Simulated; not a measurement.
Two states of RbVF3

```
Rb F V
1.0
     4.21266   -0.02244    0.01266
    -0.02244    4.08299   -0.05695
     0.01266   -0.05695    4.14623
Rb F V
1 3 1
Cartesian
  3.9669 4.0236 -0.0213
  2.2241 1.8443 3.9390
  4.0240 1.9191 2.2325
  2.1475 4.0090 1.9607
  2.1095 1.8378 2.0921
```

The numbers come from plane-wave PAW DFT: r2SCAN, with U_eff = 1.71 eV on V d (all-electron-ortho-atomic projectors), 500 eV, 4×5×4 Γ-centred k points, fermi-dirac occupations (width 0.1 eV). Nothing was relaxed.

State A: V5 up (collinear spin). State B: no moments (no spin polarisation).

**Question.** Compare the two self-consistent states.

**Answer.** State A is lower by 644.3 meV an atom at zero smearing; in free energy at this smearing B lies +632.6 meV an atom from A.

```csv
state,free energy (meV/atom),largest moment in a small sphere (μB),net moment (μB/cell),gap on mesh (eV),pressure (GPa),largest force (eV/Å)
A,0.0,2.05,3.00,2.43,9.8,4.16
B,632.6,0.00,0.00,metal,7.7,3.92
```

Origin: a strained cell with displaced atoms, so it need not be a known compound. Caveats: an odd or shifted mesh can miss the band edges, so this level's true gap may be smaller; atoms or cell far from equilibrium; odd electron count without spin polarisation, so a magnetic state may lie lower; the k mesh is coarse if the cell is a metal.

Time and hardware: of two timed runs behind this (inputs of 5 atoms), the shorter needed 1.7 min of wall time and the longer 1.8 min, on one thread (processor not recorded). The program was a development build.
